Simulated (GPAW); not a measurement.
## SiO in GPAW: convergence with k mesh

The system is SiO.

```
CELL_PARAMETERS angstrom
2.80697 0.00000 0.00000
0.00000 2.80697 0.00000
0.00000 0.00000 2.80697
ATOMIC_POSITIONS crystal
Si 0.01573 0.01880 0.02214
O 0.48597 0.49107 0.53182
```

The cell was built by a generator and needn't be a form met in nature.

The cell isn't the ideal one: atoms moved at random, drawn with an rms of 0.1 Å.

* Program: GPAW 26.7.0
* Task: convergence study
* Functional: PBE
* Potentials or basis: JTH PAW 2.0, PBE
* Cutoff: 800 eV
* Basis: pw
* k mesh: 2 × 2 × 2
* Occupations: fermi-dirac, width 0.05 eV
* Spin: no spin polarisation

These are the settings of the first run; the series varies k mesh, with any setting tied to it.

Hardware: 1 thread of Arm Neoverse V1, with other jobs on the host.

| k mesh | energy less the tightest run, at zero smearing (meV/atom) | pressure (GPa) | largest force (eV/Å) | gap on the mesh (eV) | SCF cycles | CPU time (s) | peak memory (GiB) |
| --- | --- | --- | --- | --- | --- | --- | --- |
| 2 × 2 × 2 | 214.78 | -1.56 | 0.627 | 0.085 | 12 | 4.5 | 0.13 |
| 3 × 3 × 3 | 5.47 | 1.69 | 0.863 | 2.690 | 11 | 5.6 | 0.13 |
| 4 × 4 × 4 | 11.04 | -0.42 | 0.803 | 0.000 | 10 | 11 | 0.14 |
| 5 × 5 × 5 | 20.93 | 1.47 | 0.941 | 0.293 | 12 | 18 | 0.15 |
| 6 × 6 × 6 | 8.21 | 0.49 | 0.886 | 0.000 | 11 | 29 | 0.17 |
| 7 × 7 × 7 | 5.22 | -1.48 | 0.816 | 0.000 | 11 | 44 | 0.2 |
| 9 × 9 × 9 | -1.41 | -0.62 | 0.853 | 0.000 | 11 | 87 | 0.28 |
| 10 × 10 × 10 | 0.00 | -0.57 | 0.857 | 0.000 | 11 | 120 | 0.34 |

Against the tightest run, the pressure stays within 0.1 GPa from 9 × 9 × 9 on; the largest force stays within 0.005 eV/Å from 9 × 9 × 9 on; the gap on the mesh stays within 0.01 eV from 6 × 6 × 6 on. Not settled before the last step: the energy (to 1 meV/atom). Meshes of other sizes hit other points, so gaps and Fermi surfaces needn't settle smoothly. The tightest run that finished is the yardstick and may itself not be fully converged.

Caveat, for the tightest run too: the program truncates these outside data sets.
